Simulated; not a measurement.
## HfPd in the CsCl-type structure

Computed with an electronic-structure code (plane waves, PAW, 420 eV cutoff): PBEsol, scalar-relativistic, no spin polarisation, 10×10×10 k-mesh, Gaussian smearing of 0.05 eV; PAW files: the program's generated set soft_2.

```
Hf Pd
1.0
     3.28381    0.00000    0.00000
     0.00000    3.28381    0.00000
     0.00000    0.00000    3.28381
Hf Pd
1 1
Direct
  0.00000 0.00000 0.00000
  0.50000 0.50000 0.50000
```

The structure was built from a prototype; whether the compound forms in it isn't claimed.

The cell above was scaled in volume, its shape and atoms being fixed by the lattice's symmetry. Energies are counted from the cell above.

```csv
V (Å³/atom),ΔE (meV/atom),P from the stress (GPa)
16.997,15.59,7.44
17.351,3.71,3.51
17.705,0.00,0.00
18.059,3.59,-3.16
18.414,13.76,-5.99
```

Task: Do the energies and the pressures agree? Compare −ΔE/ΔV between neighbouring points (1 meV/Å³ = 0.1602 GPa) with the mean of their pressures.

Result: 
| interval (Å³/atom) | −ΔE/ΔV (GPa) | mean P (GPa) |
| --- | --- | --- |
| 17.00 to 17.35 | 5.4 | 5.5 |
| 17.35 to 17.71 | 1.7 | 1.8 |
| 17.71 to 18.06 | -1.6 | -1.6 |
| 18.06 to 18.41 | -4.6 | -4.6 |
They differ by 0.11 GPa at most.

Task: What do the two routes give for V0, B0 and B0′?

Result: A third-order Birch–Murnaghan fit of the energies: V0 = 17.70 Å³/atom, B0 = 165 GPa, B0′ = 4.4. A polynomial of P in ln V, with B = −dP/d ln V at P = 0: V0 = 17.71 Å³/atom, B0 = 166 GPa, B0′ = 4.4.

B0·V0 = 165.5 GPa × 17.70 Å³ = 18.28 eV/atom sets the scale: near the minimum ΔE ≈ ½ B0 V0 x², with x = V/V0 − 1, and a pressure of 1.7 GPa squeezes the volume by about 1 %. At the ends of the curve: x = −4.0 % predicts 14.5 meV/atom and the run gives 15.6; x = +4.0 % predicts 14.8 meV/atom and the run gives 13.8. Compression costs more and expansion less than the parabola says, since the crystal stiffens as it shrinks; B0′ measures that.

Scalar-relativistic only: spin–orbit splittings of the heavy atoms' levels are missing. The run is a metal.

Cost: 5 of the runs behind this (PBEsol single point; inputs of 2 atoms) took 1.6 to 4.3 s of wall time each (median 1.7 s), on 4 threads (processor not recorded). The program was a development build.
